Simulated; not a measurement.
Level of theory: DFT PBE, scalar-relativistic, plane waves, PAW. Settings: cutoff 420 eV, Γ-centred meshes spaced at most about 0.3 Å⁻¹, and about 0.25 Å⁻¹ or finer for metals (2π included), Gaussian smearing. No spin polarisation.

Temperature and zero-point effects are left out.

Question: Order these relaxed structures of Sb2O by energy, lowest first, with the energy over the lowest of them.
A.

```
CELL_PARAMETERS angstrom
-2.20076 2.20076 3.99488
2.20076 -2.20076 3.99488
2.20076 2.20076 -3.99488
ATOMIC_POSITIONS crystal
Sb 0.25201 0.25201 0.00000
Sb 0.74799 0.74799 0.00000
O 0.50000 0.50000 0.00000
```

B.

```
CELL_PARAMETERS angstrom
4.19423 0.00000 0.00000
-2.09712 3.63231 0.00000
0.00000 0.00000 8.59195
ATOMIC_POSITIONS crystal
Sb 0.33333 0.66667 0.40929
Sb 0.66667 0.33333 0.90929
Sb 0.33333 0.66667 0.09071
Sb 0.66667 0.33333 0.59071
O 0.00000 0.00000 0.25000
O 0.00000 0.00000 0.75000
```

C.

```
CELL_PARAMETERS angstrom
-1.57781 1.57781 5.86480
1.57781 -1.57781 5.86480
1.57781 1.57781 -5.86480
ATOMIC_POSITIONS crystal
Sb 0.63040 0.63040 0.00000
Sb 0.36960 0.36960 0.00000
O 0.00000 0.00000 0.00000
```

D.

```
CELL_PARAMETERS angstrom
4.45822 0.00000 0.00000
0.00000 4.45822 0.00000
0.00000 0.00000 3.05127
ATOMIC_POSITIONS crystal
Sb 0.50000 0.00000 0.00000
Sb 0.00000 0.50000 0.00000
O 0.00000 0.00000 0.50000
```

Answer: A (0 meV/atom), D (439 meV/atom), C (471 meV/atom), B (544 meV/atom). Forms: A I4/mmm; D P4/mmm; C I4/mmm; B P6_3/mmc. Counting O atoms around Sb (those within 1.25 times the shortest such distance or 1.15 times the sum of covalent radii, 1.27 where that leaves under three; the shortest distance is added where it exceeds 1.18 times the sum of covalent radii): A has Sb 1; D has Sb 4 from 2.7 Å; C has Sb 4 from 2.7 Å; B has Sb 3 from 2.8 Å. D holds Sb–Sb bonds in all directions (shortest 3.05 Å); B holds Sb–Sb bonds in all directions (shortest 2.74 Å) (bonds between like non-metal atoms; other contacts aren't counted). All come from invented guesses.

Weakly bound directions are ill-defined at this level, which has no dispersion term (I4/mmm at 19.5 Å³/atom), and this can change margins and order among such cells. These runs have no spin–orbit coupling, which can matter for Sb. Cells relaxed within their symmetry can be saddle points. Some structure types and database cells were kept out of the candidates from the start, so a known form may be missing.
